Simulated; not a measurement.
**Two states of RbVF3**

```yaml
crystal:
  lattice:
    - [4.05188, 0.00115, -0.05385]
    - [0.00115, 4.17721, -0.03108]
    - [-0.05385, -0.03108, 4.09543]
  atoms:
    - { symbol: Rb, position: [0.00994, 0.99668, 0.97026] }
    - { symbol: F, position: [0.53325, 0.48135, 0.03331] }
    - { symbol: F, position: [0.01548, 0.50423, 0.56486] }
    - { symbol: F, position: [0.50138, 0.01872, 0.51978] }
    - { symbol: V, position: [0.48441, 0.47304, 0.49988] }
```

Single point with r2SCAN, with U_eff = 5.02 eV on V d (all-electron-ortho-atomic projectors). Cutoff 500 eV, PAW datasets, 5×4×5 (shifted by 0.5, 0.5, 0.5 steps) k mesh, fermi-dirac filling (width 0.1 eV).

State A: V5 up (collinear spin). State B: no moments (no spin polarisation).

**Question.** Which state is lower, and how do they differ?

**Answer.** State A is lower by 805.0 meV an atom at zero smearing; in free energy at this smearing B lies +796.8 meV an atom from A.

| state | free energy (meV/atom) | largest moment in a small sphere (μB) | net moment (μB/cell) | gap on mesh (eV) | pressure (GPa) | largest force (eV/Å) |
| --- | --- | --- | --- | --- | --- | --- |
| A | 0.0 | 2.13 | 3.00 | 4.93 | 12.2 | 3.80 |
| B | 796.8 | 0.00 | 0.00 | metal | 10.3 | 3.29 |

Origin: a strained cell with displaced atoms, so it need not be a known compound. Caveats: an odd or shifted mesh can miss the band edges, so this level's true gap may be smaller; atoms or cell far from equilibrium; odd electron count without spin polarisation, so a magnetic state may lie lower; the k mesh is coarse if the cell is a metal.

Timing: of two timed runs behind this (inputs of 5 atoms), the shorter needed 56 s of wall time and the longer 65 s, on one thread (processor not recorded). The program was a development build.
